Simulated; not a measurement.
**Relaxing LiAgN2**

All numbers below come from DFT PBE, scalar-relativistic, plane waves, PAW. Cutoff 420 eV, Γ-centred k mesh, Gaussian smearing, no spin polarisation in the final step.

The start puts LiAgN2 on the sites of a reported NaLi2N cell (P6/mmm, No. 191), with Li in place of Na, Ag in place of N, N in place of Li, at a guessed volume.

```xyz
4
Lattice="3.4632 0.0000 0.0000 -1.7316 2.9992 0.0000 0.0000 0.0000 4.3646" Properties=species:S:1:pos:R:3 pbc="T T T"
Li    0.0000    0.0000    2.1823
Ag    0.0000    0.0000    0.0000
N     0.0000    1.9995    0.0000
N     1.7316    0.9997    0.0000
```

Cell and atoms relax at zero pressure; the relaxation can't lower the symmetry of the start. After a coarse first stage the cell is made exact in the group found at 0.06 Å.

Energies over the elements count from the elements' standard structures at the same level (N₂ as a molecule), with no empirical corrections.

(1) Describe the relaxed structure.

(2) What are its volume, energy, density and gap?

Results:

(1) It keeps P6/mmm (No. 191). Conventional cell: a = 3.792 Å, c = 4.874 Å. Around Li lie 2 Ag at 2.44 Å; Ag has 6 N at 2.19 Å and 2 Li at 2.44 Å; N is coordinated by 3 Ag at 2.19 Å and 3 N at 2.19 Å.

```cif
data_structure
_symmetry_space_group_name_H-M 'P6/mmm'
_symmetry_Int_Tables_number 191
_cell_length_a 3.7916
_cell_length_b 3.7916
_cell_length_c 4.8743
_cell_angle_alpha 90.000
_cell_angle_beta 90.000
_cell_angle_gamma 120.000
_cell_volume 60.68
loop_
_atom_site_label
_atom_site_type_symbol
_atom_site_symmetry_multiplicity
_atom_site_Wyckoff_symbol
_atom_site_fract_x
_atom_site_fract_y
_atom_site_fract_z
_atom_site_occupancy
Li1 Li 1 b 0.00000 0.00000 0.50000 1
Ag1 Ag 1 a 0.00000 0.00000 0.00000 1
N1 N 2 c 0.33333 0.66667 0.00000 1
```

(2) The volume per atom is 15.17 Å³. The density is 3.91 g/cm³, the energy over the elements is 1.74 eV/atom and the gap on the 12×12×10 mesh is 0 eV (a metal).

The final run used a 12×12×10 mesh on its 4-atom cell and 0.10 eV smearing. For metals, differences of a few meV/atom aren't resolved. A structure relaxed within its symmetry needn't be a true minimum. The steps took roughly 50 core-seconds in all.

Cost: 3 runs of about 0.82 core-minutes in all, on Arm Neoverse V1 (shared hosts).